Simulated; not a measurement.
HfZrGe₄: competing structures

All numbers below come from an electronic-structure code, DFT PBE, scalar-relativistic, plane waves, PAW. Settings: cutoff 420 eV, Γ-centred meshes spaced at most about 0.3 Å⁻¹, and about 0.25 Å⁻¹ or finer for metals (2π included), Gaussian smearing. No spin polarisation.

Energies over the elements count from the elements' standard structures at the same level, with no fitted energy shifts.

Temperature and zero-point effects are left out. Larger cells and other orderings weren't all tried, so the list isn't exhaustive. These runs have no spin–orbit coupling, which can matter for Hf.

Invented guesses were relaxed alike, and ends that match in structure were merged. ΔE counts from the first row. Coordination counts Ge atoms around Hf and Zr (those within 1.25 times the shortest such distance or 1.15 times the sum of covalent radii, 1.27 where that leaves under three). The ends were matched against large subsets of the Crystallography Open Database and the Materials Project, so a missing match doesn't prove that a structure is unreported.

```json
{"#": "1", "reached from": "TaTiB4 type (P6/mmm)", "type and space group": "P6/mmm (No. 191)", "atoms": "6", "Å³/atom": "19.2", "coordination": "Hf 12, Zr 12", "ΔE (meV/atom)": "0", "gap on mesh (eV)": "0.00", "in databases": "no match"}
{"#": "2", "reached from": "Mg4SiGe type (P4/mmm)", "type and space group": "P4/mmm (No. 123)", "atoms": "6", "Å³/atom": "22.2", "coordination": "Hf 8, Zr 8", "ΔE (meV/atom)": "39", "gap on mesh (eV)": "0.00", "in databases": "no match"}
{"#": "3", "reached from": "YbCdNi4 type (F-43m)", "type and space group": "F-43m (No. 216)", "atoms": "6", "Å³/atom": "18.8", "coordination": "Hf 12, Zr 12", "ΔE (meV/atom)": "96", "gap on mesh (eV)": "0.00", "in databases": "no match"}
```

The lowest: Space group P6/mmm (No. 191), hexagonal, a = 4.392 Å, c = 6.901 Å. Zr has 12 Ge at 3.08 Å and 2 Hf at 3.45 Å; Hf is surrounded by 12 Ge at 3.06 Å and 2 Zr at 3.45 Å; Ge has 3 Ge at 2.54 Å, 3 Hf at 3.06 Å and 3 Zr at 3.08 Å. Its energy over the elements is −0.03 eV/atom. A negative formation energy is needed for stability but isn't enough: competing phases decide. An observed structure of this formula, if there is one, may be missing.

```
CELL_PARAMETERS angstrom
4.39205 0.00000 0.00000
-2.19602 3.80362 0.00000
0.00000 0.00000 6.90115
ATOMIC_POSITIONS crystal
Zr 0.00000 0.00000 0.00000
Hf 0.00000 0.00000 0.50000
Ge 0.33333 0.66667 0.74706
Ge 0.33333 0.66667 0.25294
Ge 0.66667 0.33333 0.74706
Ge 0.66667 0.33333 0.25294
```

The second: Space group P4/mmm (No. 123), tetragonal, a = 4.913 Å, c = 5.524 Å. Zr has 8 Ge at 2.83 Å; Hf is surrounded by 8 Ge at 2.81 Å; Ge is surrounded by 2 Ge at 2.71–2.81 Å, 2 Hf at 2.81 Å, 2 Zr at 2.83 Å and 4 Ge at 3.47 Å. Counting Ge atoms around Hf and Zr, the first has Hf 12, Zr 12 and the second has Hf 8, Zr 8. The first holds Ge–Ge nets (shortest 2.54 Å); in the second the shortest Ge–Ge distance is 2.71 Å, near bonding range too. Cells relaxed within their symmetry can be saddle points. Some structure types and database cells were kept out of the candidates from the start, so a known form may be missing.
